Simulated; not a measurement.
Computed with DFT PBE, scalar-relativistic, plane waves, PAW. All cells share a 420 eV cutoff and Γ-centred k meshes spaced at most about 0.3 Å⁻¹ (about 0.25 or finer for metals, 2π included). No spin polarisation.

Temperature and zero-point effects are left out.

Compare these two cells of Si₃B, each relaxed at this level.

1.

```
CELL_PARAMETERS angstrom
5.08605 0.00000 0.00000
1.44454 4.98625 0.00000
2.27730 -0.37268 4.67314
ATOMIC_POSITIONS crystal
Si 0.52398 0.65832 0.38381
Si 0.78621 0.20676 0.48154
Si 0.51282 0.89574 0.77124
Si 0.85618 0.38841 0.87181
Si 0.04129 0.68453 0.05605
Si 0.33895 0.11275 0.24286
B 0.05066 0.07318 0.04901
B 0.38990 0.48031 0.14368
```

2.

```
CELL_PARAMETERS angstrom
3.38385 0.00000 0.00000
0.00000 7.24672 0.00000
0.00000 0.00000 5.27320
ATOMIC_POSITIONS crystal
Si 0.50000 0.73405 0.16166
Si 0.50000 0.26595 0.16166
Si 0.00000 0.76595 0.83834
Si 0.00000 0.23405 0.83834
Si 0.00000 0.50000 0.57335
Si 0.50000 0.00000 0.42665
B 0.50000 0.50000 0.36136
B 0.00000 0.00000 0.63864
```

Question: Which is lower in energy, and by how much?

Answer: Cell 2 is lower, by 232 meV/atom. Cell 1 has space group P1 (No. 1), 14.8 Å³/atom and no gap on its mesh; cell 2 has Si and B ordered on diamond sites, space group Pmmn (No. 59), 16.2 Å³/atom and no gap. Counting Si atoms around B (those within 1.25 times the shortest such distance or 1.15 times the sum of covalent radii; a slash parts the counts of unlike sites), cell 1 has B 4/5 and cell 2 has B 4. Cell 1 holds Si–Si bonds in all directions (shortest 2.39 Å); cell 2 holds Si–Si nets (shortest 2.38 Å). The lower one is the more open, so pressure narrows the difference. Even the lower one lies +0.16 eV/atom against the reference forms of the elements (uncorrected), so neither is stable at this level. Origin: cell 1, invented, then shaken at random and relaxed again; cell 2, invented.

Cells relaxed within their symmetry can be saddle points.

The preference for cell 2 probably reflects how well silicon's directional sp³ bonding survives there. Boron takes a tetrahedral site with four silicon neighbours, whereas the denser cell 1 gains packing at the likely cost of distorted bond angles and less effective overlap. Density alone is therefore no guide to bonding strength here.

The diamond-like order still doesn't satisfy boron. With three valence electrons it leaves the four-bond network one electron short per boron atom, so bonding states stay partly empty and the absence of a gap in cell 2 is what heavy p-type doping would give. Boron is also much smaller than silicon, which strains the surrounding framework.

Both effects help explain why even the better cell lies above the elements: elemental boron copes with its electron deficiency through multicentre B–B bonding in icosahedra, which isolated boron sites in a silicon network can't provide. This fits the known preference of silicon borides for boron-rich compositions. The ranking doesn't identify the best structure at this composition.
